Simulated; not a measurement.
Structures of Sb$_{3}$Os: which is lowest?

Plane-wave DFT with scalar-relativistic PAW potentials, cutoff 420 eV, Γ-centred meshes chosen by cell and gap, Gaussian smearing with energies taken to zero width. Every cell was relaxed (cell and atoms) in a run of its own, within the symmetry of its start. Functional: PBE.

Relaxed structures (starts from databases or built by putting these elements on another compound's sites):
A. P6/mmm, 4 atoms in the computed cell, a = 5.137 Å, c = 5.049 Å; sites (symmetry × multiplicity) Sb -6m2 × 2 + 6/mmm × 1, Os 6/mmm × 1; start: built
B. Pm-3m, 4 atoms in the computed cell, a = 4.479 Å; sites (symmetry × multiplicity) Sb 4/mm.m × 3, Os m-3m × 1; start: built

Problem. Rank them by energy. Could pressure change the order?

Solution.
```csv
structure,group,E − E(lowest) (meV/atom),V (Å³/atom),gap on mesh (eV)
A,P6/mmm,0.0,28.84,0.00
B,Pm-3m,133,22.47,0.00
```

A is lowest, 133 meV/atom under B. B is denser by 6.37 Å³/atom, so pressure favours it: ΔE/ΔV, with ΔE in eV and 1 eV/Å³ = 160.2 GPa, gives about 3.3 GPa for equal enthalpy if both cells were rigid, a rough figure since the two compress differently. Other structures may lie lower than all of these, and vibrations aren't counted.

Spin-orbit coupling is left out, which matters for the bands of heavy elements.

Time and hardware: of two timed runs behind this (PBE cell relaxation; inputs of 4 atoms), the shorter took 34 s of wall time and the longer 91 s, on one thread of Arm Neoverse V2. Launch command: `dft run input.yaml --threads 1 --pin off --max-ram 2560MiB --backend cpu --events-out ev --progress --plain --runs-dir out`. The hosts were shared, so the times are rough. The program was a development build.
